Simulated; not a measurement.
## ThS in the wurtzite structure

Computed with an electronic-structure code (plane waves, PAW, 420 eV cutoff): LDA, scalar-relativistic, no spin polarisation, Γ-centred 10×10×4 mesh, 0.05 eV Gaussian smearing. The datasets are the program's generated set soft_2.

```xyz
4
Lattice="3.7165 0.0000 0.0000 -1.8583 3.2186 0.0000 0.0000 0.0000 8.9686" Properties=species:S:1:pos:R:3 pbc="T T T"
Th    1.8583    1.0729   -0.3353
Th    0.0000    2.1457    4.1490
S     1.8583    1.0729    5.9425
S     0.0000    2.1457    1.4582
```

The start was a prototype's sites filled with these elements. The Crystallography Open Database lists the compound in space group Fm-3m (rock salt), so this is a trial structure.

The cell above was scaled in volume, and shape and atoms were relaxed at each volume within its symmetry. Energies are counted from the cell above.

Cell and atoms are those of this level's equilibrium.

| V (Å³/atom) | ΔE (meV/atom) | P (GPa) |
| --- | --- | --- |
| 25.75 | 9.4 | 2.9 |
| 26.28 | 2.3 | 1.4 |
| 26.82 | 0.0 | 0.0 |
| 27.36 | 2.0 | -1.1 |
| 27.89 | 7.7 | -2.2 |

Problem. What do the points give for the equilibrium volume, the bulk modulus and its pressure derivative (third-order Birch–Murnaghan)?

Solution. V0 = 26.83 Å³/atom, B0 = 63 GPa, B0′ = 4.6.

B0·V0 = 63.4 GPa × 26.83 Å³ = 10.62 eV/atom sets the scale: near the minimum ΔE ≈ ½ B0 V0 x², with x = V/V0 − 1, and a pressure of 0.6 GPa squeezes the volume by about 1 %. At the ends of the curve: x = −4.0 % predicts 8.7 meV/atom and the run gives 9.4; x = +3.9 % predicts 8.3 meV/atom and the run gives 7.7. The curve is steeper than the parabola on the compressed side and flatter on the expanded side: the bulk modulus rises with pressure.

No spin–orbit coupling, a notable omission for heavy elements. The run is a metal.

Wall times with 4 atoms in the input, where recorded: LDA fixed-volume relaxation (4 runs), 20 to 25 s each; LDA single point, 31 s. They ran on 4 threads of Arm Neoverse N1. Launch command: `dft run input.yaml --threads 4 --pin off --max-ram 4096MiB --backend cpu --events-out ev --progress --plain --runs-dir out`. The times give a sense of scale, and aren't a controlled comparison. The hosts were shared with other jobs. The program was a development build.
